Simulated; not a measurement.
Input

```yaml
crystal:
  lattice:
    - [2.1706020527, 1.2531976795, 3.8710910875]
    - [-2.1706020527, 1.2531976795, 3.8710910875]
    - [0.0, -2.5063953589, 3.8710910875]
  atoms:
    - { symbol: Sb, position: [0.2313018333, 0.2313018333, 0.2313018333] }
    - { symbol: Sb, position: [0.7686981667, 0.7686981667, 0.7686981667] }
hamiltonian:
  xc: r2scan
  pseudopotentials:
    kind: paw
    paw:
      Sb: "pseudopotentials/Sb.paw"
basis:
  ecutwfc: 500
  fft_grid_basis: typed
kpoints:
  mp_grid: { grid: [9, 9, 9], shift: [0, 0, 0] }
magnetization:
  spin_polarized: false
scf:
  occupations: { method: methfessel_paxton, width: 0.01 }
  lower_state_search: "off"
output:
  stress: true
```

Output

```
Engine: dft, aarch64-unknown-linux-gnu
Pseudopotentials: kind: paw
Pseudopotential: Sb, paw, valence charge 15, recommended cutoff 500 eV (meta_gga) 
Functional definition: r2SCAN
  parameter k0 = 0.174
  parameter k1 = 0.065
  parameter a1 = 4.9479
  exchange = r2scan_x(k0 = k0, k1 = k1, a1 = a1)
  correlation = r2scan_c
Crystal: 2 atoms, lattice volume = 63.181 Å³
Basis set: ecut = 500 eV, 1593 PW (Γ), exchange–correlation on 144×144×144 points (64 copies of the dense FFT grid, shifted against one another)
Bands: 19, of which v1, the nominal top of the filled ones, is band 15 counted from 1 (14 counted from 0)
Symmetry: 12 space group operations
Space group: R-3m (ITA 166), of the structure as read, at distance tolerance 4.0e-5 Å
k-points: 85 of 729
Non-local potential: Sb, projectors of the file, l = 0: 2, l = 1: 2, l = 2: 2, l = 3: 2
PAW form: soft (Blöchl's): semilocal exchange-correlation on the pseudo side does not see the compensation charge
PAW frozen core: Sb, regenerated for the run's functional (the file was generated under x = pbe(κ = 0.804, μ = 0.2195149727645171), c = pbe(β = 0.06672455060314922))
PAW one-centre angular grid: Sb, 590 points (default); XC on 160 Gauss nodes
Initial density: superposition of atomic densities (neutral atoms: chi_scale 0, normalization atom), corrected by the library's trained network
Initial wavefunctions: pseudopotential atomic-orbital guess
Functional: x = r2scan, c = r2scan; τ floored in thin density (d = 2e-4 eV/Å³)
SCF iter   1: F=—  HF=-12998.246695 eV  |F-HF|=—  |Δ(HF+E_count)|=         —  Δρ=5.03e-3  dr2=8.83e-3  dr2_τ=1.61e-3  ethr=1.77e-3  ⟨swp⟩=7.0  Hψ=8997  notcnv=0
SCF iter   2: F=—  HF=-12998.256250 eV  |F-HF|=—  |Δ(HF+E_count)|=   9.56e-3  S|Δr|=    0.00e0  Δρ=2.22e-3  dr2=1.31e-3  dr2_τ=5.76e-5  ethr=2.94e-5  ⟨swp⟩=2.8  Hψ=3969  notcnv=0
SCF iter   3: F=—  HF=-12998.257173 eV  |F-HF|=—  |Δ(HF+E_count)|=   9.23e-4  S|Δr|=    0.00e0  Δρ=8.24e-4  dr2=2.24e-4  dr2_τ=1.58e-5  ethr=4.37e-6  ⟨swp⟩=2.8  Hψ=3050  notcnv=0
SCF iter   4: F=—  HF=-12998.257272 eV  |F-HF|=—  |Δ(HF+E_count)|=   9.90e-5  S|Δr|=    0.00e0  Δρ=7.28e-5  dr2=2.88e-6  dr2_τ=2.42e-7  ethr=7.48e-7  ⟨swp⟩=2.6  Hψ=3110  notcnv=0
SCF iter   5: F=—  HF=-12998.257272 eV  |F-HF|=—  |Δ(HF+E_count)|=   8.11e-7  S|Δr|=    0.00e0  Δρ=2.41e-5  dr2=2.48e-7  dr2_τ=4.81e-9  ethr=9.61e-9  ⟨swp⟩=2.0  Hψ=2888  notcnv=0
SCF iter   6: F=-12998.257272 eV  HF=-12998.257272 eV  |F-HF|=2.09e-8  |Δ(HF+E_count)|=   2.68e-7  S|Δr|=    0.00e0  Δρ=6.32e-6  dr2=1.68e-8  dr2_τ=6.36e-10  ethr=3.33e-10  ⟨swp⟩=5.0  Hψ=6122  notcnv=0
SCF 1 converged in 6 iterations: F = -12998.257272 eV  dr2 = 1.68e-8
SCF converged after 6 iterations
Stability not checked: this state was not tested for a lower state beside it, because cold or Methfessel-Paxton smearing, or corrected tetrahedra, fill the levels in a way that the test cannot read (fill_not_monotonic; see scf.lower_state_search)
Free energy (F): -12998.257272 eV
Harris-Foulkes:  -12998.257272 eV  (|F-HF|=2.09e-8)
Internal energy: -12998.257272 eV  (E = F + TS)
E sigma→0 (E₀):  -12998.257272 eV
Fermi energy:    9.424228 eV
Step filling:    the computed levels leave a gap of 0.1286 eV = 12.9 smearing widths at the electron count; against every level under it full and every level over it empty, smearing changes F+E_penalty+E_count by +5.05e-20 meV and its σ→0 estimate by -1.00e-18 meV
--- Per-component energies (eV) ---
  E_band       = -377.628070
  E_kinetic    = 411.561045
  E_local      = -3275.977507  (includes V_loc(G=0)·N_el)
  E_nonlocal   = 725.733507
  E_hartree    = 1482.435979
  E_xc         = -254.069193
  E_vxc        = -204.678633  (∫ρ·V_xc dr)
  E_paw        = -9203.544588  (= ΣΔE_a)
  E_vpaw       = -1012.983457  (= ΣTr[D̂ρ^β])
  E_aug_tail   = -0.000001  (compensation charges beyond the density's cutoff)
  E_vtau       = 13.842814  (kinetic-family band-sum trace: ∫τ·v_τ [+ j·A + Jᵃ·Aᵃ] dr)
  E_ewald      = -2885.408587
  E_core_change = 1.012074  (= ΣΔE_core)
  E_smearing   = 0.000000  (= −TS)
  E_closure    = -0.000000  (closes the sum)
  Σ components = -12998.257272   (vs F -12998.257272, Δ=0.00e0)
--- Stress (GPa, compression-positive) ---
        0.065758       0.000000       0.000000
        0.000000       0.065758      -0.000000
        0.000000      -0.000000      -0.018362
  P = ⅓ Tr σ = 0.0377 GPa (0.377 kbar)
```

Command:

```sh
dft run input.yaml --threads 2 --pin off --max-ram 5120MiB --backend cpu --events-out ev --progress --plain --runs-dir out
```

On 2 threads of Arm Neoverse N1 (shared host) this took about 13 s of wall time and 25 s of CPU time, with 0.59 GiB at the peak.
